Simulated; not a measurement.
## Kick test of a cell of Ir₃Rh₂

It was reached by relaxing an invented guess, and it needn't be the stable form of this composition.

All numbers below come from DFT PBE, scalar-relativistic, plane waves, PAW. Plane waves to 420 eV, a k mesh through Γ of 18×18×2 on the computed 10-atom cell and Gaussian smearing (0.10 eV); no spin polarisation.

The cell below (10 atoms, space group P-3m1 (No. 164)) is relaxed within its symmetry.

```xyz
10
Lattice="2.7397 0.0000 0.0000 -1.3699 2.3727 0.0000 0.0000 0.0000 22.1221" Properties=species:S:1:pos:R:3 pbc="T T T"
Ir    0.0000    1.5818   14.3976
Ir    0.0000    1.5818    1.1045
Ir    0.0000    1.5818    9.9436
Ir    1.3699    0.7909   21.0175
Ir    1.3699    0.7909    7.7244
Ir    1.3699    0.7909   12.1785
Rh    0.0000    1.5818   18.8131
Rh    0.0000    1.5818    5.5223
Rh    1.3699    0.7909   16.5998
Rh    1.3699    0.7909    3.3090
```

For the test it was strained at random (σ = 1.5 % a component), the atoms were moved at random (σ = 0.05 Å), and all was relaxed again on a coarse 12×12×1 mesh (in the run’s order of axes) with 0.20 eV smearing, with no symmetry imposed.

Spin–orbit coupling, which can matter for Ir, is left out.

Question: Does it come back?

Answer: It returns, within 1 meV/atom of the unmoved cell on that mesh and with the same symmetry when read at 0.1 Å (Cm at 0.01 Å, so small strains and shifts remain). No instability shows in this cell; modes of other wave vectors, which need another repeat, aren't tested.

Wall time of the runs with 10 atoms in the input, where recorded: PBE single point, 6.2 s; PBE cell relaxation (2 runs), 2.6 to 3.5 min each. They ran on 4 threads of Intel Xeon at 2.5 GHz (Skylake/Cascade Lake). Launch command: `dft run input.yaml --threads 4 --pin off --max-ram 8192MiB --backend cpu --events-out ev --progress --plain --runs-dir out`. The times give a sense of scale, and aren't a controlled comparison. The hosts were shared, and the program was a development build.
